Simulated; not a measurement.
**La (fcc): electron–phonon coupling**

How strongly do phonons scatter the electrons of La (fcc)? Whether the element takes this structure at low temperature is a separate question.

Method: DFT PBE, scalar-relativistic, plane waves, PAW.

3 further runs of the same task are left out: 3 set aside as unsound or not needed.

## Step 1: The structure to begin with

It takes space group Fm-3m (No. 225, cubic). The conventional cell has a = 5.272 Å, b = 5.272 Å, c = 5.272 Å, α = 90.00°, β = 90.00°, γ = 90.00°. La (site symmetry m-3m) has 12 La at 3.73 Å as nearest neighbours.

Structure file:

```cif
data_structure
_symmetry_space_group_name_H-M 'Fm-3m'
_symmetry_Int_Tables_number 225
_cell_length_a 5.2724
_cell_length_b 5.2724
_cell_length_c 5.2724
_cell_angle_alpha 90.000
_cell_angle_beta 90.000
_cell_angle_gamma 90.000
_cell_volume 146.57
loop_
_atom_site_label
_atom_site_type_symbol
_atom_site_symmetry_multiplicity
_atom_site_Wyckoff_symbol
_atom_site_fract_x
_atom_site_fract_y
_atom_site_fract_z
_atom_site_occupancy
La1 La 4 a 0.00000 0.00000 0.00000 1
```

This cell comes from an earlier session at PBE: 36.642 Å³/atom at 0.00 GPa, on a 12×12×12 mesh, metallic.

## Step 2: Electron-phonon coupling, resistivity and closed forms of Tc

Input file input.yaml:

```yaml
crystal:
  lattice:
    - [0.0, 2.636220109, 2.636220109]
    - [2.636220109, 0.0, 2.636220109]
    - [2.636220109, 2.636220109, 0.0]
  atoms:
    - { symbol: La, position: [0.0, 0.0, 0.0] }
basis:
  ecutwfc: 420
  ecutrho_ratio: 4
kpoints:
  mp_grid: { grid: [12, 12, 12] }
hamiltonian:
  xc: pbe
scf:
  occupations: { method: methfessel_paxton, width: 0.2 }
output: {}
phonons:
  supercell: [3, 3, 3]
  qpath:
    path:
      - [[0.0, 0.0, 0.0], [0.5, 0.0, 0.5], [0.625, 0.25, 0.625]]
      - [[0.375, 0.375, 0.75], [0.0, 0.0, 0.0], [0.5, 0.5, 0.5], [0.5, 0.25, 0.75], [0.5, 0.0, 0.5]]
    npoints: 6
  electrical_resistivity: { mesh: [24, 24, 24], temperatures: [50, 100, 200, 300, 500] }
  superconductivity: { mesh: [24, 24, 24], eliashberg_equations: false }
```

On the command line:

```
> dft run input.yaml --threads 8 --pin off --max-ram 16384MiB --backend cpu --events-out ev --progress --plain --runs-dir out
```

The program printed:

```text
Warning: RAYON_NUM_THREADS=8 ignored (pool sized by the plan → 8); use --threads N
Engine: dft, aarch64-unknown-linux-gnu
Pseudopotentials: kind: paw
Pseudopotential: La, paw, valence charge 11, recommended cutoff 420 eV (normal), La.paw
Functional definition: PBE
  parameter kappa = 0.804
  parameter beta = 0.06672455060314922
  exchange = pbe_x(kappa = kappa, mu = beta*pi^2/3)
  correlation = pbe_c(beta = beta)
Crystal: 27 atoms, lattice volume = 989.325 Å³
Basis set: ecut = 420 eV, 19339 PW (Γ), exchange–correlation on 150×150×150 points (8 copies of the dense FFT grid, shifted against one another)
Bands: 270, of which v1, the nominal top of the filled ones, is band 149 counted from 1 (148 counted from 0)
Symmetry: 1296 space group operations
k-points: 8 of 64
Non-local potential: La, projectors of the file, l = 0: 3, l = 1: 2, l = 2: 2, l = 3: 3
PAW form: soft (Blöchl's): semilocal exchange-correlation on the pseudo side does not see the compensation charge
PAW one-centre angular grid: La, 590 points (default); XC on 64 Gauss nodes
Initial density: handed on by an earlier stage of this run
Initial wavefunctions: those handed on with the density
Functional: x = pbe(κ = 0.804, μ = 0.2195149727645171), c = pbe(β = 0.06672455060314922)
SCF iter   1: F=—  HF=-168752.533281 eV  |F-HF|=—  |Δ(HF+E_count)|=         —  Δρ=2.66e-8  dr2=1.73e-12  ethr=1.00e-12  ⟨swp⟩=3.0  Hψ=5097  notcnv=0  defer=37
preconditioner: auto → Kerker (q_TF=auto, 2.233 Å⁻¹)  [metal: Δε(μ)=0.052 eV  Ē_g=12.630 eV  σ=0.200 eV  W_gap=0.22  n_scr=168 (ndim 8)  ℏωp=18.4 eV  f_vac=0.000  D(μ)=52.36/eV (n_scr^D=530)]
SCF iter   2: F=-168752.533281 eV  HF=-168752.533281 eV  |F-HF|=1.16e-10  |Δ(HF+E_count)|=  2.91e-11  S|Δr|=    0.00e0  Δρ=1.48e-8  dr2=5.37e-13  ethr=1.00e-12  ⟨swp⟩=7.4  Hψ=5794  notcnv=0
SCF 1 converged in 2 iterations: F = -168752.533281 eV  dr2 = 5.37e-13
Symmetry: 8 space group operations
k-points: 13 of 64 (time reversal used)
[... 10 lines left out ...]
SCF 2 converged in 8 iterations: F = -168752.533276 eV  dr2 = 3.09e-12
[... 2 lines left out ...]
Bands: 10, of which v1, the nominal top of the filled ones, is band 6 counted from 1 (5 counted from 0)
Symmetry: 48 space group operations
k-points: 72 of 1728
[... 10 lines left out ...]
SCF 3 converged in 7 iterations: F = -6250.093825 eV  dr2 = 2.23e-11
NSCF: frozen V_eff on 72 k-points
NSCF: frozen V_eff on 72 k-points
NSCF: frozen V_eff on 413 k-points
SCF converged after 2 iterations
Stability not checked: this state was not tested for a lower state beside it, because cold or Methfessel-Paxton smearing, or corrected tetrahedra, fill the levels in a way that the test cannot read (fill_not_monotonic; see scf.lower_state_search)
Free energy (F): -168752.533281 eV
Harris-Foulkes:  -168752.533281 eV  (|F-HF|=1.16e-10)
Internal energy: -168752.487131 eV  (E = F + TS)
E sigma→0 (E₀):  -168752.521744 eV
Entropy (-TS):   -0.046151 eV (-1.709 meV/atom)
Fermi energy:    11.194843 eV
--- Per-component energies (eV) ---
  E_band       = -1165.647777
  E_kinetic    = 5216.933487
  E_local      = -8901.740429  (includes V_loc(G=0)·N_el)
  E_nonlocal   = 2552.915443
  E_hartree    = 2822.329237
  E_xc         = -3762.972454
  E_vxc        = -3986.132652  (∫ρ·V_xc dr)
  E_paw        = -146225.608683  (= ΣΔE_a)
  E_vpaw       = -1692.282111  (= ΣTr[D̂ρ^β])
  E_aug_tail   = -0.000004  (compensation charges beyond the density's cutoff)
  E_ewald      = -20454.343729
  E_smearing   = -0.046151  (= −TS)
  E_closure    = 0.000000  (closes the sum)
  Σ components = -168752.533281   (vs F -168752.533281, Δ=0.00e0)
--- Forces (eV/Å), atoms counted from 1 ---
  atom   1  La     0.00000000     0.00000000     0.00000000
  atom   2  La     0.00000000     0.00000000    -0.00000000
  atom   3  La    -0.00000000     0.00000000    -0.00000000
  atom   4  La     0.00000000    -0.00000000     0.00000000
  atom   5  La     0.00000000    -0.00000000     0.00000000
  atom   6  La     0.00000000    -0.00000000    -0.00000000
  atom   7  La     0.00000000     0.00000000     0.00000000
  atom   8  La     0.00000000    -0.00000000     0.00000000
  atom   9  La     0.00000000    -0.00000000    -0.00000000
  atom  10  La     0.00000000     0.00000000     0.00000000
  atom  11  La     0.00000000    -0.00000000    -0.00000000
  atom  12  La     0.00000000     0.00000000    -0.00000000
  atom  13  La     0.00000000     0.00000000    -0.00000000
  atom  14  La     0.00000000     0.00000000     0.00000000
  atom  15  La     0.00000000    -0.00000000     0.00000000
  atom  16  La    -0.00000000    -0.00000000     0.00000000
  atom  17  La    -0.00000000    -0.00000000     0.00000000
  atom  18  La    -0.00000000     0.00000000    -0.00000000
  atom  19  La    -0.00000000     0.00000000    -0.00000000
  atom  20  La    -0.00000000     0.00000000    -0.00000000
  atom  21  La    -0.00000000     0.00000000    -0.00000000
  atom  22  La     0.00000000    -0.00000000     0.00000000
  atom  23  La     0.00000000    -0.00000000     0.00000000
  atom  24  La     0.00000000    -0.00000000    -0.00000000
  atom  25  La     0.00000000    -0.00000000     0.00000000
  atom  26  La     0.00000000     0.00000000     0.00000000
  atom  27  La     0.00000000    -0.00000000    -0.00000000
  max |Σ_I F_I| component: 1.38e-27 eV/Å
--- Band table (eV; the first three rows and the last of 8) ---
[... 4 lines left out ...]
--- Phonons: 1 displaced member + reference (amplitude 0.0025 Å, Σ member SCF iterations 8) ---
  symmetry images taken by strict's conditions (phonons.symmetry_images: auto; settled by the scattering of the electrons by the phonons, which is asked for)
  ASR residual: 9.116e-5 → 0.000e0 eV/Å²; symmetrization residual: 1.332e-15 eV/Å²
  largest component of a force at the reference: 3.3e-28 eV/Å
  ASR residual per site (eV/Å²): 9.12e-5
  Γ frequencies (cm⁻¹): 0.00 0.00 0.00
  density of states and harmonic sums: on the 21×21×21 q-mesh, interpolated from the force constants of a 3×3×3 supercell (no non-analytic term)
  largest difference from the sums on the solved wave vectors: F 3.01e-2 eV, S 3.97e-5 and C_V 9.55e-6 eV/K
  zero-point energy: 0.010519 eV/cell   skipped modes (ω ≤ 0): 3   left out of the sums: 1.08e-4 of the cell's modes: C_V's classical limit lies that fraction below 3 k_B per atom; for a crystal, a wire or a layer, F and S can be off by more, and a phonons.interpolated_qmesh denser along its periods is the remedy for the sampling
--- Electrical resistivity: potentials and phonons of a 3×3×3 supercell ---
  scattering by harmonic phonons alone, with no dipole-dipole term; scattering by other electrons, impurities, surfaces and spin disorder is left out, and so is spin–orbit coupling
  the resistivity is that of a variational response, whose dependence on the energy is improved iteratively
  at the Fermi level of each mesh (of a tensor a third of its trace):
           mesh   spin    states/(eV spin)  plasma energy (eV)         λ      λ_tr    ħω_log (meV)
       24×24×24                     1.1220              5.4622    2.1166    2.0050           6.216
       12×12×12                     1.0804              5.2991    2.0285    1.9417           6.218
          6×6×6                     0.8869              5.8429    1.6560    1.5047           6.431
  resistivity on the deck's mesh, µΩ·cm:
     T (K)       trace/3  mesh converged            xx            yy            zz    lowest order   relaxation time
     50.00      1.0866e1              no      1.0866e1      1.0866e1      1.0866e1        1.1189e1          1.1497e1
    100.00      2.5442e1              no      2.5442e1      2.5442e1      2.5442e1        2.5715e1          2.7020e1
    200.00      5.2470e1              no      5.2470e1      5.2470e1      5.2470e1        5.2983e1          5.5774e1
    300.00      7.8572e1             yes      7.8572e1      7.8572e1      7.8572e1        7.9424e1          8.3547e1
    500.00      1.2862e2             yes      1.2862e2      1.2862e2      1.2862e2        1.3087e2          1.3680e2
  mean free path at 50 K (of a tensor a third of its trace): 7.74 nm by what each carries, 6.95 by the Fermi surface alone
  Hall coefficient in a weak field at 50 K (a third of the trace): -2.857e-11 m³/C (as a tensor it moves by 24.4 % between the two finest meshes); by each state's relaxation time: -3.057e-11 m³/C; by a constant relaxation time: -1.911e-11 m³/C
  mean free path at 100 K (of a tensor a third of its trace): 3.26 nm by what each carries, 2.97 by the Fermi surface alone
  Hall coefficient in a weak field at 100 K (a third of the trace): -2.613e-11 m³/C (as a tensor it moves by 22.4 % between the two finest meshes); by each state's relaxation time: -2.777e-11 m³/C; by a constant relaxation time: -1.965e-11 m³/C
  mean free path at 200 K (of a tensor a third of its trace): 1.59 nm by what each carries, 1.44 by the Fermi surface alone
  Hall coefficient in a weak field at 200 K (a third of the trace): -3.379e-11 m³/C (as a tensor it moves by 10.0 % between the two finest meshes); by each state's relaxation time: -3.546e-11 m³/C; by a constant relaxation time: -2.762e-11 m³/C
  mean free path at 300 K (of a tensor a third of its trace): 1.07 nm by what each carries, 0.961 by the Fermi surface alone
  Hall coefficient in a weak field at 300 K (a third of the trace): -4.740e-11 m³/C (as a tensor it moves by 3.4 % between the two finest meshes); by each state's relaxation time: -4.904e-11 m³/C; by a constant relaxation time: -3.937e-11 m³/C
  mean free path at 500 K (of a tensor a third of its trace): 0.673 nm by what each carries, 0.587 by the Fermi surface alone
  Hall coefficient in a weak field at 500 K (a third of the trace): -8.016e-11 m³/C (as a tensor it moves by 1.9 % between the two finest meshes); by each state's relaxation time: -8.051e-11 m³/C; by a constant relaxation time: -6.182e-11 m³/C
  the resistivity times a path that all electrons share, by the Fermi surface of the deck's mesh alone (a third of the trace): 7.552e-16 Ω·m²
  not converged in the mesh (λ; λ_tr; the resistivity at 50 K by 2.61 %; the resistivity at 100 K by 2.45 %; the resistivity at 200 K by 2.26 %): between neighbouring meshes, the two finest first, λ moves by 4.16 % and 18.36 %, λ_tr by 3.16 % and 22.51 % and the resistivity by up to 2.61 % and 36.83 %; an estimate, no bound, puts it up to 4.0e-7 % above the Boltzmann equation's exact value after up to 3 iterations (at most 30 are made, fewer where the estimate is under 1.0e-6 % of each spin channel's own resistivity)
  vibrations of 27 cells: unjudged by the run; compare a larger repeat
  the changes of the potential over all sites missed a rigid shift's by 0.00 % (the site terms' by 0.13 %)
  at the force constants' own smearing the fine mesh and the k-points of their solves give squared frequencies that differ by 8.1 % of the larger at the most, at (0, 0.3333, -0.3333)
--- Superconductivity: potentials and phonons of a 3×3×3 supercell ---
  pairing by harmonic phonons, in the closed forms alone; spin fluctuations are left out, and so is spin–orbit coupling
           mesh         λ    ħω_log (meV)  μ* declared at (meV)
       24×24×24    2.1166           6.216                6.665
       12×12×12    2.0285           6.218                6.665
          6×6×6    1.6560           6.431                6.806
  λ by the species' shares of the modes' patterns: La 2.1166
  transition temperature on the deck's mesh (K), isotropic and anisotropic, restricted to the Fermi surface (FSR) and over the full bandwidth (FBW), and the last with the density of states resolved in a narrower window:
        μ*   McMillan   Allen–Dynes      iso. FSR      iso. FBW    aniso. FSR    aniso. FBW  narrow window
      0.08     11.225        13.272             -             -             -             -              -
      0.10     10.773        12.584             -             -             -             -              -
      0.12     10.317        11.922             -             -             -             -              -
      0.13     10.088        11.600             -             -             -             -              -
      0.14      9.858        11.283             -             -             -             -              -
      0.16      9.398        10.663             -             -             -             -              -
      0.20      8.471         9.470             -             -             -             -              -
  not judged without the Eliashberg equations: between neighbouring meshes, the two finest first, λ moves by 4.16 % and 18.36 %
  vibrations of 27 cells: unjudged by the run; compare a larger repeat
  the changes of the potential over all sites missed a rigid shift's by 0.00 % (the site terms' by 0.13 %)
  at the force constants' own smearing the fine mesh and the k-points of their solves give squared frequencies that differ by 8.1 % of the larger at the most, at (0, 0.3333, -0.3333)
```

Run time: 3.4 min. Hardware: 8 threads of Arm Neoverse N1, shared host; peak memory 9.7 GiB.

Frequencies at the named points (cm⁻¹, imaginary ones negative):

| point | frequencies |
| --- | --- |
| Γ | 0 0 0 |
| X | 67 67 81 |
| U | 54 61 75 |
| K | 54 61 75 |
| L | 37 37 75 |
| W | 42 71 71 |

Density of modes, averaged over bins:

frequency (cm⁻¹), 1000 × modes per cm⁻¹ and a bar:
```
        3        0.0 
        8        0.5 
       12        1.3 
       16        2.6 #
       20        4.1 #
       24        6.0 #
       28        8.8 ##
       32       12.9 ###
       36       22.6 ######
       40       35.2 #########
       43       52.8 #############
       47       88.3 ######################
       51       69.6 #################
       55       69.1 #################
       59       60.9 ###############
       63       65.0 ################
       67      102.4 #########################
       71      121.3 ##############################
       75       34.8 #########
       78       11.5 ###
```

Harmonic sums per atom, from interpolated modes (they differ by up to 30 meV in F from the sums on the solved wave vectors alone):

| T (K) | F_vib (meV) | S (k_B) | C_V (k_B) |
| --- | --- | --- | --- |
| 0 | 10.5 | 0.00 | 0.00 |
| 20 | 10.4 | 0.36 | 0.95 |
| 50 | 7.3 | 1.96 | 2.40 |
| 100 | -5.4 | 3.80 | 2.83 |
| 150 | -24.5 | 4.97 | 2.92 |
| 200 | -47.8 | 5.82 | 2.96 |
| 300 | -103.4 | 7.02 | 2.98 |
| 400 | -167.8 | 7.88 | 2.99 |
| 500 | -238.7 | 8.55 | 2.99 |
| 600 | -314.8 | 9.09 | 2.99 |

energy (meV), α²F and a bar:
```
      0.1      0.000 
      0.7      0.003 
      1.1      0.007 
      1.6      0.018 
      2.2      0.040 
      2.6      0.053 #
      3.2      0.071 #
      3.6      0.087 #
      4.1      0.527 ######
      4.7      0.596 #######
      5.1      0.671 ########
      5.7      0.845 ##########
      6.2      1.317 ###############
      6.6      1.736 ####################
      7.2      2.344 ###########################
      7.6      2.575 ##############################
      8.2      1.913 ######################
      8.8      0.873 ##########
      9.1      0.183 ##
      9.7      0.008
```

λ on the meshes tried: 2.12 (24×24×24), 2.03 (12×12×12), 1.66 (6×6×6).

Transition temperature from closed forms:

| μ* | McMillan (K) | Allen–Dynes (K) |
| --- | --- | --- |
| 0.08 | 11.23 | 13.27 |
| 0.10 | 10.77 | 12.58 |
| 0.12 | 10.32 | 11.92 |
| 0.13 | 10.09 | 11.60 |
| 0.14 | 9.86 | 11.28 |
| 0.16 | 9.40 | 10.66 |
| 0.20 | 8.47 | 9.47 |

Resistivity from scattering by harmonic phonons alone:

| T (K) | ρ xx (μΩ cm) | ρ zz (μΩ cm) | Hall coefficient z (10⁻¹¹ m³/C) |
| --- | --- | --- | --- |
| 50 | 10.87 | 10.87 | -2.9 |
| 100 | 25.44 | 25.44 | -2.6 |
| 200 | 52.47 | 52.47 | -3.4 |
| 300 | 78.57 | 78.57 | -4.7 |
| 500 | 128.62 | 128.62 | -8.0 |

## Step 3: Outcome

| quantity | value |
| --- | --- |
| highest frequency | 81 cm⁻¹ at X |
| coupling λ, finest mesh | 2.12 |
| ω_log | 6.2 meV |
| Tc, Allen–Dynes, μ* = 0.10 | 12.6 K |
| resistivity at 300 K | 78.6 μΩ cm |

No branch is imaginary beyond noise. Points that don't fit the supercell are interpolated, and so may be the highest frequency quoted. With λ = 2.12 the coupling is strong, and Tc spans 9.5 to 13.3 K over the μ* tried; spin fluctuations are left out. The couplings aren't converged in the fine mesh. A 3×3×3 supercell is small for the couplings.
